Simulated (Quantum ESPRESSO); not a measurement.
PtS:

```xyz
2
Lattice="3.5288 0.0000 0.0000 -1.7644 3.0560 0.0000 0.0000 0.0000 3.4439" Properties=species:S:1:pos:R:3 pbc="T T T"
Pt    0.0000    0.0000    0.0000
S     1.7644    1.0187    1.7219
```

The cell comes from a database or a generator and needn't be the stable form of this composition.

Program: Quantum ESPRESSO 7.5. Alike in all runs: task single point; potentials or basis PseudoDojo 0.4.1 SR LDA standard; spin collinear, ferromagnetic start; Pt d U = 6 eV; cell as given; k mesh 6 × 6 × 6; cutoff (eV) 1034; smearing gaussian 0.05 eV.

**Question.** Order these runs on this cell by their pressure, lowest first.
A. level revPBE+U
B. level PW91+U
C. level PBEsol+U
D. level LDA+U; form of the LDA correlation PW92

**Answer.** D (-18.9 GPa), C (-16.8 GPa), B (-11.1 GPa), A (-9.5 GPa).

Caveats: the potentials were made for another functional, which shifts forces and pressure (some runs).

Runs at the PBE level aren't shown here.

Wall-clock times with 2 atoms in the input: LDA+U single point, 21 s; revPBE+U single point, 24 s; PW91+U single point, 27 s; PBEsol+U single point, 28 s. They ran on 2 MPI ranks of Arm Neoverse V2. Each time covers all that its run computed. The hosts were shared, so the times are rough.
